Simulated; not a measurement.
**What a change of settings does to a run on Zn**

The cell was built from the diamond type and relaxed in the same program; it needn't be a known or the stable phase. The listed cell was then made from it by scaling, straining or moving an atom.

First run: DFT, PBE, PAW with the program's default frozen-core files, scalar-relativistic.

Command: `dft run input.yaml --threads 1 --pin off --max-ram 2048MiB --backend cpu --events-out ev --progress --plain --runs-dir out` The run took 3.6 s on 1 thread of Arm Neoverse V1, on a shared host, peak memory 0.35 GiB.

```yaml
crystal:
  lattice:
    - [0.0, 2.9565946775, 2.9565946775]
    - [2.9565946775, 0.0, 2.9565946775]
    - [2.9565946775, 2.9565946775, 0.0]
  atoms:
    - { symbol: Zn, position: [0.0, 0.0, 0.0] }
    - { symbol: Zn, position: [0.25, 0.25, 0.25] }
kpoints:
  mp_grid: { grid: [11, 11, 11] }
scf:
  occupations: { method: fermi_dirac, width: 0.05 }
hamiltonian:
  xc: pbe
  pseudopotentials: { kind: paw }
output:
  forces: true
  stress: true
  eigenvalues: true
  efg: { contact_densities: true }
```

Result: converged; pressure -1.14 GPa; no gap on the k mesh; 7 SCF iterations.

The input is then changed:

```diff
@@ -10,5 +10,5 @@
   mp_grid: { grid: [11, 11, 11] }
 scf:
-  occupations: { method: fermi_dirac, width: 0.05 }
+  occupations: { method: cold, width: 0.2 }
 hamiltonian:
   xc: pbe
```

(1) What does the second run give?

Results:

(1) It converged; energy at zero smearing -0.4 meV/atom from the first run; pressure -1.11 GPa; no gap on the k mesh; 6 SCF iterations.
